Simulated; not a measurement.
# Si15MoC16 (d dopant in a wurtzite host): two electronic states of one cell

Aim: solve Si15MoC16 (d dopant in a wurtzite host) (derived from a known structure by a point defect) from each of its saved states, at one geometry and mesh, and see which is lowest and how they differ.

Method: DFT, r2SCAN, with U_eff = 6.78 eV on Mo d, plane waves, PAW.

## 1. The structure

Symmetry: P3m1, No. 156, trigonal system. The conventional cell has a = 6.141 Å, b = 6.141 Å, c = 9.918 Å, α = 90.00°, β = 90.00°, γ = 120.00°. Mo (site symmetry 3m) is surrounded by 4 C at 1.97 Å. Around Si (site symmetry 3m) lie 4 C at 1.87 to 1.88 Å. Si (site symmetry m) has 4 C at 1.84 to 1.88 Å as nearest neighbours. Around Si (site symmetry m) lie 4 C at 1.87 to 1.88 Å. Around Si (site symmetry m) lie 4 C at 1.85 to 1.87 Å. Only part of the 16 independent sites is listed.

Coordinates:

```
Mo Si C
1.0
     6.14095    0.00000    0.00000
    -3.07047    5.31822    0.00000
     0.00000    0.00000    9.91763
Mo Si C
1 15 16
Direct
  0.16667 0.83333 0.00000
  0.16667 0.83333 0.50000
  0.16667 0.33333 0.00000
  0.16667 0.33333 0.50000
  0.66667 0.83333 0.00000
  0.66667 0.83333 0.50000
  0.66667 0.33333 0.00000
  0.66667 0.33333 0.50000
  0.33333 0.66667 0.25000
  0.33333 0.66667 0.75000
  0.33333 0.16667 0.25000
  0.33333 0.16667 0.75000
  0.83333 0.66667 0.25000
  0.83333 0.66667 0.75000
  0.83333 0.16667 0.25000
  0.83333 0.16667 0.75000
  0.16667 0.83333 0.19898
  0.16667 0.83333 0.68950
  0.16667 0.33333 0.18950
  0.16667 0.33333 0.68950
  0.66667 0.83333 0.18950
  0.66667 0.83333 0.68950
  0.66667 0.33333 0.18950
  0.66667 0.33333 0.68950
  0.33333 0.66667 0.43950
  0.34171 0.65829 0.93646
  0.33333 0.16667 0.43950
  0.34171 0.18342 0.93646
  0.83333 0.66667 0.43950
  0.81658 0.65829 0.93646
  0.83333 0.16667 0.43950
  0.83333 0.16667 0.93950
```

The cell carries a charge of -1 e on a uniform background.

The states: A, Mo1 down (collinear spin); B, Mo1 down (collinear spin). Each run reads its own saved solution as saved_state.

## 2. State A: the run

Input file input.yaml:

```yaml
crystal:
  lattice:
    - [6.14094839, 0.0, 0.0]
    - [-3.0704742, 5.31821731, 0.0]
    - [0.0, 0.0, 9.91763166]
  atoms:
    - { symbol: Mo, position: [0.166666667, 0.833333333, 0.0], spin: -2.0 }
    - { symbol: Si, position: [0.166666667, 0.833333333, 0.5], spin: 0.6 }
    - { symbol: Si, position: [0.166666667, 0.333333333, 0.0], spin: 0.6 }
    - { symbol: Si, position: [0.166666667, 0.333333333, 0.5], spin: 0.6 }
    - { symbol: Si, position: [0.666666667, 0.833333333, 0.0], spin: 0.6 }
    - { symbol: Si, position: [0.666666667, 0.833333333, 0.5], spin: 0.6 }
    - { symbol: Si, position: [0.666666667, 0.333333333, 0.0], spin: 0.6 }
    - { symbol: Si, position: [0.666666667, 0.333333333, 0.5], spin: 0.6 }
    - { symbol: Si, position: [0.333333333, 0.666666667, 0.25], spin: 0.6 }
    - { symbol: Si, position: [0.333333333, 0.666666667, 0.75], spin: 0.6 }
    - { symbol: Si, position: [0.333333333, 0.166666667, 0.25], spin: 0.6 }
    - { symbol: Si, position: [0.333333333, 0.166666667, 0.75], spin: 0.6 }
    - { symbol: Si, position: [0.833333333, 0.666666667, 0.25], spin: 0.6 }
    - { symbol: Si, position: [0.833333333, 0.666666667, 0.75], spin: 0.6 }
    - { symbol: Si, position: [0.833333333, 0.166666667, 0.25], spin: 0.6 }
    - { symbol: Si, position: [0.833333333, 0.166666667, 0.75], spin: 0.6 }
    - { symbol: C, position: [0.166666667, 0.833333333, 0.198981824], spin: 0.6 }
    - { symbol: C, position: [0.166666667, 0.833333333, 0.6895], spin: 0.6 }
    - { symbol: C, position: [0.166666667, 0.333333333, 0.1895], spin: 0.6 }
    - { symbol: C, position: [0.166666667, 0.333333333, 0.6895], spin: 0.6 }
    - { symbol: C, position: [0.666666667, 0.833333333, 0.1895], spin: 0.6 }
    - { symbol: C, position: [0.666666667, 0.833333333, 0.6895], spin: 0.6 }
    - { symbol: C, position: [0.666666667, 0.333333333, 0.1895], spin: 0.6 }
    - { symbol: C, position: [0.666666667, 0.333333333, 0.6895], spin: 0.6 }
    - { symbol: C, position: [0.333333333, 0.666666667, 0.4395], spin: 0.6 }
    - { symbol: C, position: [0.341707697, 0.658292303, 0.936460106], spin: 0.6 }
    - { symbol: C, position: [0.333333333, 0.166666667, 0.4395], spin: 0.6 }
    - { symbol: C, position: [0.341707697, 0.183415395, 0.936460106], spin: 0.6 }
    - { symbol: C, position: [0.833333333, 0.666666667, 0.4395], spin: 0.6 }
    - { symbol: C, position: [0.816584605, 0.658292303, 0.936460106], spin: 0.6 }
    - { symbol: C, position: [0.833333333, 0.166666667, 0.4395], spin: 0.6 }
    - { symbol: C, position: [0.833333333, 0.166666667, 0.9395], spin: 0.6 }
kpoints:
  mp_grid: { grid: [4, 4, 2], shift: [0.0, 0.0, 0.0] }
magnetization:
  spin_polarized: true
scf:
  occupations: { method: fermi_dirac, width: 0.0473 }
  lower_state_search: "off"
  max_iter: 200
hamiltonian:
  pseudopotentials: { kind: paw }
  xc: r2scan
  hubbard:
    projectors: all-electron-ortho-atomic
    sites: [{ species: Mo, l: d, u_eff: 6.78 }]
basis:
  ecutwfc: 500
  fft_grid_basis: typed
total_charge: -1
output:
  forces: true
  stress: true
  eigenvalues: true
  bader: true
  populations: true
  elf: true
  write_potential: true
  volumetric_format: npy
  dos:
    e_range: [-12, 8]
    de: 0.05
    projected: { site_lists: { C: [C], Mo: [Mo], Si: [Si] } }
checkpoint:
  read: saved_state
```

The log of the run:

```text
Warning: RAYON_NUM_THREADS=4 ignored (pool sized by the plan → 4); use --threads N
Mo: projections on atomic orbitals take those of the free atom [Ar 3d10] 4s2 4p6 4d5 5s1, of charge +0.00 (hamiltonian.pseudopotentials.projection_atoms); the dataset's partial waves leave at most 6.0e-6 of an orbital's norm unspanned inside its sphere
Si: projections on atomic orbitals take those of the free atom [Ne] 3s2 3p2, of charge +0.00 (hamiltonian.pseudopotentials.projection_atoms); the dataset's partial waves leave at most 6.1e-8 of an orbital's norm unspanned inside its sphere
C: projections on atomic orbitals take those of the free atom [He] 2s2 2p2, of charge +0.00 (hamiltonian.pseudopotentials.projection_atoms); the dataset's partial waves leave at most 3.7e-9 of an orbital's norm unspanned inside its sphere
Engine: dft, x86_64-unknown-linux-gnu
Pseudopotentials: kind: paw
Pseudopotential: Mo, paw, valence charge 14, recommended cutoff 500 eV (meta_gga), Mo.paw
Pseudopotential: Si, paw, valence charge 4, recommended cutoff 500 eV (meta_gga), Si.paw
Pseudopotential: C, paw, valence charge 4, recommended cutoff 500 eV (meta_gga), C.paw
Functional definition: r2SCAN
  parameter k0 = 0.174
  parameter k1 = 0.065
  parameter a1 = 4.9479
  exchange = r2scan_x(k0 = k0, k1 = k1, a1 = a1)
  correlation = r2scan_c
Crystal: 32 atoms, lattice volume = 323.899 Å³
Basis set: ecut = 500 eV, 8233 PW (Γ), exchange–correlation on 180×180×300 points (64 copies of the dense FFT grid, shifted against one another)
Bands: 112, of which v1, the nominal top of the filled ones, is band 70 counted from 1 (69 counted from 0)
Symmetry: 6 space group operations
Space group: P3m1 (ITA 156), of the structure as read, at distance tolerance 6.9e-5 Å
Magnetic group: BNS 156.49 (UNI 1279), of the structure as read, at distance tolerance 6.9e-5 Å
k-points: 8 of 32 (time reversal used)
Non-local potential: Mo, projectors of the file, l = 0: 3, l = 1: 2, l = 2: 2, l = 3: 1
Non-local potential: Si, projectors of the file, l = 0: 2, l = 1: 2, l = 2: 2
Non-local potential: C, projectors of the file, l = 0: 2, l = 1: 2, l = 2: 1
PAW form: soft (Blöchl's): semilocal exchange-correlation on the pseudo side does not see the compensation charge
PAW frozen core: Mo, regenerated for the run's functional (the file was generated under x = pbe(κ = 0.804, μ = 0.2195149727645171), c = pbe(β = 0.06672455060314922))
PAW frozen core: Si, regenerated for the run's functional (the file was generated under x = pbe(κ = 0.804, μ = 0.2195149727645171), c = pbe(β = 0.06672455060314922))
PAW frozen core: C, regenerated for the run's functional (the file was generated under x = pbe(κ = 0.804, μ = 0.2195149727645171), c = pbe(β = 0.06672455060314922))
PAW one-centre angular grid: Mo, 590 points (default); XC on 160 Gauss nodes
PAW one-centre angular grid: Si, 302 points (default); XC on 160 Gauss nodes
PAW one-centre angular grid: C, 302 points (default); XC on 239 of its mesh's 2573 points in the sphere
Initial density: read from a saved state, or passed on in memory by an earlier SCF of this step, an earlier step, the calling program or the single point that the run made first
Starting moments: Σ|m| = 20.6 μB on 32 of 32 sites; this step starts from the density that it was given
Initial wavefunctions: pseudopotential atomic-orbital guess
Functional: x = r2scan, c = r2scan; τ floored in thin density (d = 2e-4 eV/Å³)
iter 1 solved again at ethr=9.52e-7 eV; its pass at ethr=3.10e-3 eV (dr2=1.32e-3 eV) is discarded
SCF iter   1: F=-18566.031675 eV  HF=-18565.915300 eV  |F-HF|=1.16e-1  |Δ(HF+E_count)|=         —  Δρ=1.84e-3 (↑1.84e-3 ↓1.16e-3)  dr2=1.28e-3  dr2_τ=1.22e-2  dr2_m=3.23e-3  M=-2.952 μB ∫|m|=3.579 μB  β_m=0.30  ethr=9.52e-7  ⟨swp⟩=4.6  Hψ=14164  notcnv=0
preconditioner: auto → Resta (q_TF=auto, 2.370 Å⁻¹)  ε∞=4.1  [insulator: Δε(μ)=0.124 eV  Ē_g=13.373 eV  σ=0.047 eV  W_gap=0.57  n_scr=72 (ndim 8)  ℏωp=23.6 eV  f_vac=0.000  D(μ)=1.72/eV (n_scr^D=2)  ε∞_Penn≈4.1]
spin=Collinear: Resta preconditioning applied to the charge; magnetization (m = ρ↑ − ρ↓) channel mixes plain (no charge-response kernel on spin).
SCF iter   2: F=-18566.038160 eV  HF=-18566.011847 eV  |F-HF|=2.63e-2  |Δ(HF+E_count)|=   9.65e-2  Δρ=1.33e-3 (↑1.33e-3 ↓8.46e-4)  dr2=5.59e-4  dr2_τ=7.16e-4  dr2_m=1.72e-3  M=-2.956 μB ∫|m|=3.581 μB  β_m=0.30  ethr=9.24e-7  ⟨swp⟩=2.0  Hψ=3648  notcnv=0  κ⁻¹=1.0e0(r=1)
SCF iter   3: F=-18566.038931 eV  HF=-18566.027538 eV  |F-HF|=1.14e-2  |Δ(HF+E_count)|=   1.57e-2  Δρ=8.33e-4 (↑8.33e-4 ↓5.37e-4)  dr2=1.67e-4  dr2_τ=2.89e-4  dr2_m=8.78e-4  M=-2.956 μB ∫|m|=3.582 μB  β_m=0.30  ethr=4.02e-7  ⟨swp⟩=2.0  Hψ=2974  notcnv=0  κ⁻¹=2.2e-1(r=2)
SCF iter   4: F=-18566.039292 eV  HF=-18566.034818 eV  |F-HF|=4.47e-3  |Δ(HF+E_count)|=   7.28e-3  Δρ=3.97e-4 (↑3.97e-4 ↓3.88e-4)  dr2=3.39e-6  dr2_τ=9.57e-5  dr2_m=4.55e-4  M=-2.957 μB ∫|m|=3.582 μB  β_m=0.30  ethr=1.20e-7  ⟨swp⟩=2.0  Hψ=2990  notcnv=0  κ⁻¹=1.2e-3(r=3)
SCF iter   5: F=-18566.039148 eV  HF=-18566.036861 eV  |F-HF|=2.29e-3  |Δ(HF+E_count)|=   2.04e-3  Δρ=2.81e-4 (↑2.81e-4 ↓2.78e-4)  dr2=1.02e-6  dr2_τ=4.82e-5  dr2_m=2.32e-4  M=-2.957 μB ∫|m|=3.582 μB  β_m=0.30  ethr=2.44e-9  ⟨swp⟩=2.8  Hψ=3411  notcnv=0  κ⁻¹=1.0e-3(r=4)
SCF iter   6: F=-18566.039218 eV  HF=-18566.038048 eV  |F-HF|=1.17e-3  |Δ(HF+E_count)|=   1.19e-3  Δρ=1.99e-4 (↑1.99e-4 ↓1.99e-4)  dr2=6.91e-7  dr2_τ=2.43e-5  dr2_m=1.18e-4  M=-2.957 μB ∫|m|=3.582 μB  β_m=0.30  ethr=7.35e-10  ⟨swp⟩=3.0  Hψ=4005  notcnv=0  κ⁻¹=3.5e-5(r=5)
SCF iter   7: F=-18566.039254 eV  HF=-18566.038657 eV  |F-HF|=5.97e-4  |Δ(HF+E_count)|=   6.10e-4  Δρ=1.42e-4 (↑1.42e-4 ↓1.42e-4)  dr2=9.64e-8  dr2_τ=1.23e-5  dr2_m=6.00e-5  M=-2.957 μB ∫|m|=3.583 μB  β_m=0.30  ethr=7.19e-11  ⟨swp⟩=9.3  Hψ=12537  notcnv=0  κ⁻¹=5.4e-6(r=6)
SCF iter   8: F=-18566.039273 eV  HF=-18566.038968 eV  |F-HF|=3.06e-4  |Δ(HF+E_count)|=   3.10e-4  Δρ=1.02e-4 (↑1.01e-4 ↓1.02e-4)  dr2=1.17e-7  dr2_τ=6.23e-6  dr2_m=3.06e-5  M=-2.957 μB ∫|m|=3.583 μB  β_m=1.20  ethr=6.94e-11  ⟨swp⟩=10.2  Hψ=11719  notcnv=0
Mixer restart at iter 8: flushing history
spin-set hold released at iteration 8 (site moments contracting): the magnetisation degrees of freedom join the quasi-Newton model from the next iteration; the mixer history was flushed
SCF iter   9: F=-18566.039294 eV  HF=-18566.039288 eV  |F-HF|=5.49e-6  |Δ(HF+E_count)|=   3.21e-4  Δρ=1.68e-5 (↑1.67e-5 ↓1.68e-5)  dr2=2.70e-7  dr2_τ=1.70e-7  dr2_m=7.57e-7  M=-2.958 μB ∫|m|=3.584 μB  β_m=1.20  ethr=6.94e-11  ⟨swp⟩=4.0  Hψ=4131  notcnv=0  κ⁻¹=1.0e0(r=1)
SCF iter  10: F=-18566.039294 eV  HF=-18566.039294 eV  |F-HF|=1.13e-7  |Δ(HF+E_count)|=   5.66e-6  Δρ=3.89e-6 (↑3.63e-6 ↓3.89e-6)  dr2=1.43e-7  dr2_τ=3.02e-9  dr2_m=3.83e-9  M=-2.958 μB ∫|m|=3.584 μB  β_m=1.20  ethr=6.94e-11  ⟨swp⟩=2.0  Hψ=2926  notcnv=0  κ⁻¹=2.7e-3(r=2)
SCF iter  11: F=-18566.039294 eV  HF=-18566.039294 eV  |F-HF|=6.07e-8  |Δ(HF+E_count)|=   1.03e-7  Δρ=2.59e-6 (↑2.48e-6 ↓2.59e-6)  dr2=6.57e-8  dr2_τ=1.20e-9  dr2_m=4.68e-10  M=-2.958 μB ∫|m|=3.584 μB  ethr=6.94e-11  ⟨swp⟩=7.1  Hψ=8077  notcnv=0
SCF 1 converged in 11 iterations: F = -18566.039294 eV  dr2 = 6.57e-8
this state was not tested for a lower state beside it, because the mixer in use, unlike msr1, does not test its closes by its own steps (another_mixer; see scf.mixing.algorithm and scf.lower_state_search)
SCF converged after 11 iterations
Magnetization: -2.9578 μB (68.0211 up, 70.9789 down)
Absolute magnetization: 3.5844 μB (∫|ρ↑−ρ↓|, with the PAW one-centre terms)
Spin contamination: 0.1578 ħ² per cell (⟨S²⟩ above its minimum at these occupations)
Per-site moments (μB) at R_I (Å): [(-1.377013707559932, 0.8107964224926807), (-0.002232858711331743, 0.7720060639285411), (-0.023028061785965934, 0.7594641895057712), (-0.0014112702934688658, 0.772006063928541), (-0.023028061785966333, 0.759464189505771), (-0.0014112702934688266, 0.7720060639285411), (-0.023028061785965847, 0.7594641895057709), (-0.0014112702934687795, 0.7720060639285412), (-0.009842304215265402, 0.7604579484622206), (-0.008374421591277758, 0.7636969841164148), (-0.009842304215265532, 0.7604579484622207), (-0.008374421591277811, 0.7636969841164148), (-0.009842304215265473, 0.7604579484622205), (-0.008374421591277692, 0.7636969841164148), (-0.0014737904409075683, 0.772006063928541), (-0.003423341236143623, 0.7720060639285411), (0.029844439466297744, 0.7604579484622205), (-0.0004074028785230041, 0.7720060639285412), (-0.002300805995374519, 0.772006063928541), (-0.000956670574369066, 0.7720060639285411), (-0.002300805995374464, 0.7720060639285411), (-0.0009566705743690085, 0.7720060639285413), (-0.002300805995374562, 0.7720060639285412), (-0.0009566705743690724, 0.7720060639285413), (-0.002118287317482731, 0.7720060639285412), (0.06829151035292569, 0.759464189505771), (-0.0021182873174827067, 0.7720060639285412), (0.06829151035292597, 0.7594641895057709), (-0.002118287317482705, 0.7720060639285411), (0.0682915103529258, 0.7594641895057713), (-0.002015766123155925, 0.772006063928541), (-0.011335116050275856, 0.772006063928541)]
Free energy (F): -18566.039294 eV
Harris-Foulkes:  -18566.039294 eV  (|F-HF|=6.07e-8)
Internal energy: -18566.025549 eV  (E = F + TS)
E sigma→0 (E₀):  -18566.032421 eV
Entropy (-TS):   -0.013746 eV (-0.430 meV/atom)
Fermi energy:    13.233508 eV
--- Per-component energies (eV) ---
  E_band       = 302.453225
  E_kinetic    = 2633.921477
  E_local      = -3322.110553  (includes V_loc(G=0)·N_el)
  E_nonlocal   = 941.207816
  E_hartree    = 1190.472185
  E_xc         = -1770.448109
  E_vxc        = -2135.451833  (∫ρ·V_xc dr)
  E_hubbard    = 5.243958  (on-site DFT+U / exact-exchange correction)
  E_vhub       = -6.087172  (the Hubbard potential's part of the band-sum identity)
  E_paw        = -12628.438795  (= ΣΔE_a)
  E_vpaw       = -295.727053  (= ΣTr[D̂ρ^β])
  E_aug_tail   = 0.000137  (compensation charges beyond the density's cutoff)
  E_vtau       = 105.762801  (kinetic-family band-sum trace: ∫τ·v_τ [+ j·A + Jᵃ·Aᵃ] dr)
  E_ewald      = -5614.109586
  E_core_change = -1.764078  (= ΣΔE_core)
  E_smearing   = -0.013746  (= −TS)
  E_closure    = 0.000000  (closes the sum)
  E_deformation_potential = -19.085759  (in the stress; not in F)
  Σ components = -18566.039294   (vs F -18566.039294, Δ=0.00e0)
--- Forces (eV/Å), atoms counted from 1 ---
  atom   1  Mo    -0.00000000     0.00000000    -0.82675447
  atom   2  Si    -0.00000000    -0.00000000    -0.21710012
  atom   3  Si     0.32585698     0.18813361    -0.24144412
  atom   4  Si     0.11025912     0.06365814     0.29566839
  atom   5  Si     0.00000000    -0.37626723    -0.24144412
  atom   6  Si     0.00000000    -0.12731627     0.29566839
  atom   7  Si    -0.32585698     0.18813361    -0.24144412
  atom   8  Si    -0.11025912     0.06365814     0.29566839
  atom   9  Si    -0.20606654     0.11897257     0.17631892
  atom  10  Si     0.62388226    -0.36019859     0.60623356
  atom  11  Si     0.00000000    -0.23794514     0.17631892
  atom  12  Si    -0.00000000     0.72039718     0.60623356
  atom  13  Si     0.20606654     0.11897257     0.17631892
  atom  14  Si    -0.62388226    -0.36019859     0.60623356
  atom  15  Si     0.00000000    -0.00000000    -0.06435241
  atom  16  Si     0.00000000     0.00000000     0.42214404
  atom  17  C     -0.00000000    -0.00000000     3.02606460
  atom  18  C     -0.00000000    -0.00000000    -0.07774416
  atom  19  C      0.02130003     0.01229758     0.04758285
  atom  20  C     -0.21142805    -0.12206804    -0.62638427
  atom  21  C      0.00000000    -0.02459515     0.04758285
  atom  22  C     -0.00000000     0.24413608    -0.62638427
  atom  23  C     -0.02130003     0.01229758     0.04758285
  atom  24  C      0.21142805    -0.12206804    -0.62638427
  atom  25  C      0.22120183    -0.12771093     0.18288141
  atom  26  C      2.21406566    -1.27829140    -1.02469492
  atom  27  C     -0.00000000     0.25542187     0.18288141
  atom  28  C     -0.00000000     2.55658281    -1.02469492
  atom  29  C     -0.22120183    -0.12771093     0.18288141
  atom  30  C     -2.21406566    -1.27829140    -1.02469492
  atom  31  C      0.00000000     0.00000000    -0.26577623
  atom  32  C      0.00000000     0.00000000    -0.24453243
  max |Σ_I F_I| component: 4.34e-4 eV/Å
--- Stress (GPa, compression-positive) ---
        8.518994       0.000000       0.000000
        0.000000       8.518994      -0.000000
        0.000000       0.000000      14.611974
  P = ⅓ Tr σ = 10.5500 GPa (105.500 kbar)
--- Band table (eV; the first three rows and the last of 16) ---
  k-point 0 ↑: bands = ["-48.9820", "-22.6811", "-22.4041", "-22.4041", "-6.1902", "-4.9538", "-4.6366", "-2.8089", "-2.8089", "-2.7912", "-2.2917", "-1.9560", "-1.9560", "-1.8795", "-1.7652", "-1.7652", "-1.4421", "-1.1231", "-0.9258", "-0.9258", "1.4055", "1.5759", "1.5833", "1.5833", "1.8262", "1.8262", "1.8693", "2.2196", "2.2196", "3.1636", "3.8782", "3.8782", "4.6865", "4.6865", "4.7557", "5.4306", "5.9019", "6.4318", "6.6161", "6.6865", "6.6865", "6.9465", "6.9465", "7.2489", "7.4790", "7.4790", "7.5687", "7.6442", "7.8580", "7.8580", "7.8953", "7.8953", "7.8956", "8.2659", "8.2659", "8.7195", "8.7195", "8.9943", "9.0060", "9.1765", "9.1765", "9.2608", "9.2608", "9.6667", "9.6667", "10.0489", "10.0489", "10.1243", "13.3571", "13.3571", "13.4616", "13.9382", "13.9382", "14.0299", "14.2083", "14.2083", "14.6867", "14.8589", "14.9520", "14.9520", "15.5131", "15.7627", "15.7627", "16.1707", "16.1707", "16.2927", "16.4752", "16.9660", "17.0931", "17.3672", "17.3672", "17.5162", "17.5162", "17.7110", "17.8907", "17.8907", "17.9895", "18.0609", "18.0609", "19.2422", "19.2507", "19.2507", "19.3439", "19.4816", "19.4816", "19.9675", "19.9675", "20.4148", "20.5004", "21.4400", "21.4400", "21.5283"]
[... 3 lines left out ...]
Occupation matrices written to <dir>
--- Löwdin populations: 32 sites ---
  site symbol       q [e]    m [muB]
     0     Mo     13.1932    -2.6948
     1     Si      2.8716    -0.0072
     2     Si      2.9071    -0.0916
     3     Si      2.8841    -0.0059
     4     Si      2.9071    -0.0916
     5     Si      2.8841    -0.0059
     6     Si      2.9071    -0.0916
     7     Si      2.8841    -0.0059
     8     Si      2.8850    -0.0299
     9     Si      2.8803    -0.0288
    10     Si      2.8850    -0.0299
    11     Si      2.8803    -0.0288
    12     Si      2.8850    -0.0299
    13     Si      2.8803    -0.0288
    14     Si      2.8776    -0.0052
    15     Si      2.8786    -0.0103
    16      C      5.0241     0.0678
    17      C      5.0857     0.0006
    18      C      5.0725    -0.0026
    19      C      5.0707    -0.0007
    20      C      5.0725    -0.0026
    21      C      5.0707    -0.0007
    22      C      5.0725    -0.0026
    23      C      5.0707    -0.0007
    24      C      5.0738    -0.0026
    25      C      5.0317     0.1050
    26      C      5.0738    -0.0026
    27      C      5.0317     0.1050
    28      C      5.0738    -0.0026
    29      C      5.0317     0.1050
    30      C      5.0772    -0.0036
    31      C      5.0804    -0.0173
  spilling = 0.010766 (of n_electrons = 139.000000)
--- Bader charges: 32 sites ---
  site symbol  charge [e]  shift [e]    m [muB]
     0     Mo      1.3072     0.0038    -2.4051
     1     Si      2.8942     0.0192    -0.0035
     2     Si      2.8955     0.0180    -0.0379
     3     Si      2.8907     0.0190    -0.0028
     4     Si      2.8956     0.0180    -0.0379
     5     Si      2.8907     0.0190    -0.0028
     6     Si      2.8956     0.0180    -0.0379
     7     Si      2.8907     0.0190    -0.0028
     8     Si      2.8991     0.0183    -0.0143
     9     Si      2.9006     0.0183    -0.0110
    10     Si      2.8990     0.0183    -0.0143
    11     Si      2.9006     0.0183    -0.0110
    12     Si      2.8990     0.0183    -0.0143
    13     Si      2.9006     0.0183    -0.0110
    14     Si      2.8946     0.0190    -0.0021
    15     Si      2.8910     0.0191    -0.0055
    16      C     -2.6822     0.0122    -0.0727
    17      C     -2.9362     0.0188    -0.0085
    18      C     -2.9332     0.0188    -0.0225
    19      C     -2.9232     0.0189    -0.0107
    20      C     -2.9333     0.0188    -0.0225
    21      C     -2.9232     0.0189    -0.0107
    22      C     -2.9332     0.0188    -0.0225
    23      C     -2.9232     0.0189    -0.0107
    24      C     -2.9275     0.0188    -0.0114
    25      C     -2.6337     0.0120    -0.0238
    26      C     -2.9275     0.0188    -0.0114
    27      C     -2.6336     0.0120    -0.0238
    28      C     -2.9275     0.0188    -0.0114
    29      C     -2.6336     0.0120    -0.0238
    30      C     -2.9301     0.0188    -0.0048
    31      C     -2.9435     0.0189    -0.0527
  estimated error of the sums over rays = 5.9e-4 e
```

Wall time 1.8 min (4 threads of an x86-64 CPU, shared host); peak memory 2.1 GiB.

(Part 1 of 2 ends here.)
